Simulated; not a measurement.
**In₄SbN₃ (ordering on zincblende): the band gap by level of theory**

All numbers come from an electronic-structure code. Values at 0 K without nuclear motion; no magnetic order is allowed, and the phase may be a hypothetical one.

In₄SbN₃ as one 8-atom ordering (Amm2) on the zincblende lattice, relaxed with r2SCAN. It is orthorhombic, Amm2 (No. 38); conventional cell a = 3.659 Å, b = 7.811 Å, c = 11.051 Å, 19.74 Å³ an atom. N is surrounded by 4 In at 2.25–2.28 Å; N is surrounded by 4 In at 2.16–2.42 Å; Sb is surrounded by 4 In at 2.66–2.68 Å; In is surrounded by 4 N at 2.28–2.42 Å; In is surrounded by 3 N at 2.22–2.25 Å and 1 Sb at 2.66 Å; In is surrounded by 2 N at 2.16 Å and 2 Sb at 2.68 Å.

Relaxed lattice by functional, symmetry kept:
```tsv
functional	k mesh	a (Å)	b (Å)	c (Å)	volume (Å³/atom)
PBE	6×4×4	3.692	7.922	11.188	20.45
r2SCAN	6×4×4	3.659	7.811	11.051	19.74
```

Band edges at fixed r2SCAN geometry:

| level | k mesh | gap (eV) | kind | edges | least direct gap (eV) | rough cost |
| --- | --- | --- | --- | --- | --- | --- |
| PBE | 8×4×4 | none (overlap 1.16) | – | – | – | 70 core-seconds |
| PBE+SOC | 8×4×4 | none (overlap 1.13) | – | – | – | 5 core-minutes |
| r2SCAN | 8×4×4 | none (overlap 1.26) | – | – | – | 60 core-seconds |

All runs use a smearing of 0.02 eV.
Wave cutoffs: 420 eV, 500 eV (r2SCAN).
Points off the special ones are mesh points or PBE's searched band edges, reused at the other levels.
Costs come from shared machines and give only the order; PBE's includes the band path. The runs had 4 threads of Arm Neoverse V2 (shared host).

With r2SCAN the bands overlap by 1.26 eV (counted from 1, band 41 peaks at C₀ and band 42 bottoms out at Γ–Z (0.40 of the way from Γ)): no gap. PBE+SOC gives no gap: the lowest nominally empty band dips 1.13 eV below the top of the last filled one (its bottom at Γ–Z (0.40 of the way from Γ), the top at C₀), so the cell is a metal or semimetal at this level.

No level opens a gap, but no hybrid is among them, and semilocal functionals can close a real gap.

Only the levels marked +SOC include spin-orbit coupling.
